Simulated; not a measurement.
# Ni: forces and stress of a distorted cell

Cell: elemental Ni in the fcc lattice (four-atom cell), strained and with atoms displaced.

Theory: development build, DFT, PBE, all-electron full-potential LAPW, scalar-relativistic, point nucleus. 2×2×2 (half-step shift) k-points (coarse, not zone-converged), Fermi–Dirac occupations at kT = 0.15 eV. For a metal, stress, forces and moments on so few k-points can be far from the converged ones. The run is spin-unpolarised. So it leaves out the moments that atoms of Ni often carry.

```xyz
4
Lattice="3.5402 -0.1265 0.1468 -0.1265 3.4731 0.0231 0.1468 0.0231 3.5084" Properties=species:S:1:pos:R:3 pbc="T T T"
Ni    2.6712    2.6048    0.7789
Ni    2.3724    4.3570    2.8570
Ni    4.5320    2.5669    2.6441
Ni    4.4427    4.2432    0.8529
```

Forces (eV/Å): Ni1 (0.316, -0.088, 1.745); Ni2 (6.928, 0.659, -6.625); Ni3 (-1.763, -1.085, -0.495); Ni4 (-5.481, 0.514, 5.375).

Stress tensor (GPa, compression positive):
```
 24.67   7.90 -25.96
  7.90  13.21   2.09
-25.96   2.09  23.91
```

The all-electron free energy E − TS (its zero hangs on the relativistic scheme and nucleus) is -165530.823 eV, the pressure is 20.60 GPa and the largest force is 9.609 eV/Å.

(1) Repeat with r2SCAN by all-electron PAW datasets generated for the cell without frozen cores, scalar-relativistic, point nucleus.

(2) What does LDA (PW92) by all-electron full-potential LAPW, scalar-relativistic, point nucleus give for this geometry?

(3) The same cell and mesh under PBE (spin-polarised): what changes? Collinear spin, started from moments of 2, 2, 2, 2 μB in the order of the atoms; one start, so the state needn't be the lowest.

Results:

(1) Beside PBE, the pressure falls by 9.24 GPa to 11.36 GPa, and the forces move by 0.344 eV/Å (r.m.s. over the atoms).

Forces (eV/Å): Ni1 (0.252, -0.069, 1.618); Ni2 (6.575, 0.565, -6.269); Ni3 (-1.632, -1.013, -0.431); Ni4 (-5.195, 0.517, 5.082).

(2) Beside PBE, the pressure falls by 17.86 GPa to 2.74 GPa, and the forces move by 0.558 eV/Å (r.m.s. over the atoms).

Forces in eV/Å:
```
Ni1   0.206 -0.080  1.502
Ni2   6.331  0.611 -6.064
Ni3  -1.522 -0.979 -0.373
Ni4  -5.014  0.447  4.935
```

(3) Against PBE without spin, the pressure rises by 0.48 GPa to 21.08 GPa, and the forces move by 0.070 eV/Å (r.m.s. over the atoms). The free energy falls by 3.6 meV an atom. The total moment is 1.49 μB and the absolute moment is 1.76 μB.

```csv
atom,Fx (eV/Å),Fy (eV/Å),Fz (eV/Å)
Ni1,0.319,-0.091,1.756
Ni2,6.986,0.726,-6.695
Ni3,-1.786,-1.100,-0.482
Ni4,-5.519,0.465,5.421
```
